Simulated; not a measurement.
## What a trial cell of YSe3 relaxes into

Level of theory: DFT PBE, scalar-relativistic, plane waves, PAW. Cutoff 420 eV, Γ-centred k mesh, Gaussian smearing, no spin polarisation in the final step.

This is the end of a relaxation of cell and atoms.

```yaml
crystal:
  lattice:
    - [-1.97294, 1.97294, 6.18799]
    - [1.97294, -1.97294, 6.18799]
    - [1.97294, 1.97294, -6.18799]
  atoms:
    - { symbol: Y, position: [0.00000, 0.00000, 0.00000] }
    - { symbol: Se, position: [0.50000, 0.50000, 0.00000] }
    - { symbol: Se, position: [0.25000, 0.75000, 0.50000] }
    - { symbol: Se, position: [0.75000, 0.25000, 0.50000] }
```

Formation energies are uncorrected and refer to the elements' standard structures at the same level.

Q: What space group does it have?

A: I4/mmm (No. 139). Conventional cell: a = 3.946 Å, c = 12.376 Å. Around Y lie 4 Se at 2.79 Å; around Se on Wyckoff site b (1 atom of the primitive cell) lie 4 Y at 2.79 Å; Se on Wyckoff site d (2 atoms of the primitive cell) is coordinated by 4 Se at 2.79 Å.

Q: How far does it lie from the elements in energy?

A: -0.88 eV/atom.

Q: Is it a metal?

A: Yes, bands cross the Fermi level on the 16×16×16 mesh.

The final run used a 16×16×16 mesh on its 4-atom cell and 0.10 eV smearing. For metals, differences of a few meV/atom aren't resolved. The cell came from a trial start, so YSe3 may not exist in this structure.

Cost: 3 runs of about 7.1 core-minutes in all, on Arm Neoverse V2 (shared hosts).